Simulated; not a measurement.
**Cs$_{2}$HfCl$_{6}$, a known structure type with other elements, at an estimated volume**

```
CELL_PARAMETERS angstrom
0.00000 5.30915 5.30915
5.30915 0.00000 5.30915
5.30915 5.30915 0.00000
ATOMIC_POSITIONS crystal
Hf 0.00000 0.00000 0.00000
Cs 0.25000 0.25000 0.25000
Cs 0.75000 0.75000 0.75000
Cl 0.76500 0.23500 0.23500
Cl 0.23500 0.76500 0.23500
Cl 0.23500 0.76500 0.76500
Cl 0.76500 0.23500 0.76500
Cl 0.23500 0.23500 0.76500
Cl 0.76500 0.76500 0.23500
```

The numbers come from plane-wave PAW DFT: PBE, no spin polarisation, 420 eV, 4×4×4 Γ-centred k points, cold occupations (width 0.0474 eV). Nothing was relaxed.

Task: Describe some of the short contacts.

Result: Hf–Cl at 2.50 Å: least valence density 0.48 e/Å³ and ELF 0.25 there. Cs–Cl at 3.76 Å: least valence density 0.04 e/Å³ and ELF 0.03 there, a closed-shell (ionic or weak) contact. These are pseudo-fields; inside the PAW spheres they differ from the all-electron ones.

Task: Where is the largest force?

Result: The largest is on Cl8 (and as large on other atoms): 0.33 eV/Å, components (0.00, 0.00, -0.33). It makes 0° with the line to a nearest neighbour, Hf1 at 2.50 Å, pointing towards it.

Task: What does the stress say?

Result: The pressure is -0.4 GPa (compression positive), so with the atoms held at these fractions the cell is close to zero pressure.

Task: Is it stable against the elements?

Result: -2.07 eV an atom against the elements' usual phases (free molecules for gases, crystals otherwise, with no correction for O₂ or N₂), so it is bound against them; other compounds may still compete. Relaxing would lower it.

Task: Is there a gap, and of what kind?

Result: The gap is 4.11 eV, indirect (the least direct gap found is 4.13 eV).

Task: How is the charge shared?

Result: Bader charges in e: Cs +0.88, Hf +2.40, Cl -0.69. In the mean Hf gives up most and Cl takes most.

Task: What is the character of the valence top and the conduction bottom?

Result: Within 0.7 eV of the edges, the states project mainly on Cl p (98 %) below the gap and on Hf d (76 %) and Cl p (18 %) above it.

Origin: a known structure type with other elements, at an estimated volume, so it need not be a known compound.

Cost: the run behind this (9 atoms in its input) took 88 s on one thread (processor not recorded). The program was a development build.
